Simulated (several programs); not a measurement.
# Many methods on one cell: ZrSeTe (Janus 1T monolayer)

A free-standing Janus 1T monolayer of ZrSeTe, relaxed with r2SCAN in the unnamed code, was computed with several methods. In-plane lattice: a = 3.922 Å, b = 3.922 Å, γ = 120.0°; thickness between the outer nuclei 3.30 Å. Around Zr lie 3 Se at 2.69 Å and 3 Te at 2.92 Å; around Se lie 3 Zr at 2.69 Å; around Te lie 3 Zr at 2.92 Å. Note: simulated data, non-magnetic, for a generated structure that need not be the stable one.

```yaml
crystal:
  lattice:
    - [3.92204, 0.00000, 0.00000]
    - [-1.96102, 3.39659, 0.00000]
    - [0.00000, 0.00000, 31.08631]
  atoms:
    - { symbol: Zr, position: [0.00000, 0.00000, 0.29377] }
    - { symbol: Se, position: [0.33333, 0.66667, 0.34047] }
    - { symbol: Te, position: [0.66667, 0.33333, 0.23431] }
```
The sheet repeats along a and b alone.

Gaps and times are for a single point on this cell. Times are rough, from shared hosts (AMD EPYC 7R13 Processor; Arm Neoverse V1; NVIDIA H100 80GB HBM3), and each method has its own mesh and cell size. PM6 (MOPAC), PM7 (MOPAC), GFN1-xTB (tblite), GFN2-xTB (tblite) treat a cluster of cells at its zone centre, which samples few k points: where these miss a band edge, the gap comes out too large for that reason alone. Gaps from k meshes are read at a limited set of points (mesh, symmetry points, PBE's band edges), so each method's own least gap may be somewhat smaller. xTB and the PM methods were fitted mostly to molecules, and can miss a solid's gap by electronvolts. Minimal bases can be far off for gaps. Times of the plane-wave ladder aren't listed, since it ran on unlike processors and cards. d marks a direct gap, i an indirect one (no mark: not told apart), a dash a value that wasn't computed or didn't pass its checks.

| method | kind | gap (eV) | atoms computed | processor time |
| --- | --- | --- | --- | --- |
| GFN1-xTB (tblite) | tight binding | 0.16 | cluster | – |
| GFN2-xTB (tblite) | tight binding | 0.43 | cluster | – |
| PM7 (MOPAC) | semi-empirical | 4.73 | cluster | – |
| PM6 (MOPAC) | semi-empirical | 4.30 | cluster | – |
| light PBE (260 eV and a coarse mesh) | light plane-wave | overlap 0.01 | 3 | 5.8 s |
| PBE/single zeta (GPAW) | small basis | 0.09 i | 3 | – |
| LDA | semilocal | overlap 0.07 | 3 | – |
| PBE+SOC | semilocal | overlap 0.29 | 3 | – |
| PBE | semilocal | overlap 0.02 | 3 | – |
| HSE06+SOC | hybrid | 0.17 i | 3 | – |
| r2SCAN | semilocal | 0.21 i | 3 | – |
| HSE06 | hybrid | 0.45 i | 3 | – |
| PBE0 | hybrid | 1.07 i | 3 | – |

Against HSE06 (0.45 eV) and with closed or daggered gaps left aside, the nearest gap at the points sampled is that of GFN2-xTB (tblite) (-0.02 eV) and the farthest that of PM7 (MOPAC) (+4.28 eV). HSE06 is only a yardstick of convenience, and nearness to it can be luck.

With PBE the bands overlap or touch, or nearly. Semilocal functionals can close a real gap, so this doesn't show a metal; small gaps of other methods may in turn close between the points read or with spin-orbit coupling, and the solid may be a semimetal.

Only the rows marked +SOC include spin-orbit coupling.
